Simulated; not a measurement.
Computed with DFT PBE, scalar-relativistic, plane waves, PAW. All cells share a 420 eV cutoff and Γ-centred k meshes spaced at most about 0.3 Å⁻¹ (about 0.25 or finer for metals, 2π included). No spin polarisation.

Temperature and zero-point effects are left out.

Compare these two cells of BeZn₃Te, each relaxed at this level.

A.

Space group P4/nmm:1 (No. 129). a = 3.953 Å, b = 3.953 Å, c = 11.700 Å, α = 90.00°, β = 90.00°, γ = 90.00°
```csv
atom,site,symmetry,x,y,z
Be,2c,4mm,0.5000,0.0000,0.4973
Zn,4f,2mm.,0.0000,0.0000,0.3733
Zn,2a,-4m2,0.5000,0.5000,0.0000
Te,2c,4mm,0.5000,0.0000,0.8201
```

B.

Space group P6_3/mmc (No. 194). a = 7.292 Å, b = 7.292 Å, c = 4.167 Å, α = 90.00°, β = 90.00°, γ = 120.00°
```csv
atom,site,symmetry,x,y,z
Be,2a,-3m.,0.0000,0.0000,0.5000
Zn,6h,mm2,0.1711,0.8289,0.2500
Te,2d,-6m2,0.3333,0.6667,0.7500
```

Problem. Which is lower in energy, and by how much?

Solution. A is lower, by 20 meV/atom. A has space group P4/nmm (No. 129), 18.3 Å³/atom and no gap on its mesh; B has space group P6_3/mmc (No. 194), 19.2 Å³/atom and no gap. Counting Be or Zn atoms around Te (for each partner element, those within 1.25 times its shortest distance or 1.15 times the sum of covalent radii, where it is the nearest in units of that sum or under 1.3; a plus sign parts groups by distance over the sum of covalent radii), A has Te 8 and B has Te 6+6. The denser one is the lower, and pressure would at first widen the difference. Even the lower one lies +0.12 eV/atom against the reference forms of the elements (uncorrected), so neither is stable at this level. Both come from invented guesses. The lowest form computed isn't among them: it has space group P4/nmm (No. 129), 21.4 Å³/atom and lies 65 meV/atom below the best shown.

The k mesh leaves some 4 meV/atom of noise in the energy of each metallic cell. These runs have no spin–orbit coupling, which can matter for Te. Cells relaxed within their symmetry can be saddle points. Some types were kept out of the candidates beforehand, so the set may lack a known form.
